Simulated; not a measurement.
## What a trial cell of In₂Pt relaxes into

These are results of DFT PBE, scalar-relativistic, plane waves, PAW, not measurements. Cutoff 420 eV, Γ-centred k mesh, Gaussian smearing, no spin polarisation in the final step.

In₂Pt was placed on the cubic Laves (C15) structure type (Fd-3m, No. 227), with Pt in place of Mg, In in place of Cu, at a guessed volume.

```
In Pt
1.0
     0.00000    4.20842    4.20842
     4.20842    0.00000    4.20842
     4.20842    4.20842    0.00000
In Pt
4 2
Direct
  0.62500 0.62500 0.62500
  0.12500 0.62500 0.62500
  0.62500 0.62500 0.12500
  0.62500 0.12500 0.62500
  0.00000 0.00000 0.00000
  0.25000 0.25000 0.25000
```

Cell and atoms relax at zero pressure; the relaxation can't lower the symmetry of the start. After a coarse first stage the cell is made exact in the group found at 0.06 Å.

Formation energies are uncorrected and refer to the elements' standard structures at the same level.

**Question.** Describe the relaxed structure.

**Answer.** It keeps Fd-3m (No. 227). The result has the cubic Laves (C15) structure. Conventional cell: a = 8.126 Å. In is coordinated by 6 In at 2.87 Å and 6 Pt at 3.37 Å; Pt has 12 In at 3.37 Å and 4 Pt at 3.52 Å.

Space group Fd-3m:1 (No. 227). a = 8.126 Å, b = 8.126 Å, c = 8.126 Å, α = 90.00°, β = 90.00°, γ = 90.00°
| atom | site | symmetry | x | y | z |
| --- | --- | --- | --- | --- | --- |
| In | 16c | .-3m | 0.1250 | 0.1250 | 0.1250 |
| Pt | 8b | -43m | 0.0000 | 0.0000 | 0.5000 |

**Question.** What are its volume, energy, density and gap?

**Answer.** The volume per atom is 22.36 Å³. The density is 10.51 g/cm³ and the energy over the elements is 0.51 eV/atom. The gap on the 8×8×8 mesh is 0 eV (a metal).

The final run used a 8×8×8 mesh on its 6-atom cell and 0.10 eV smearing. The k mesh leaves about 4 meV/atom of noise in metals. Spin–orbit coupling is left out. A structure relaxed within its symmetry needn't be a true minimum.

Timing: 5 timed runs behind this needed 3.4 to 47 s of wall time each (median 12 s), on one thread (processor not recorded). Among them: PBE single point, 3.4 s; PBE cell relaxation (2 runs), 12 to 47 s each. The times give a sense of scale, and aren't a controlled comparison. The program was a development build.
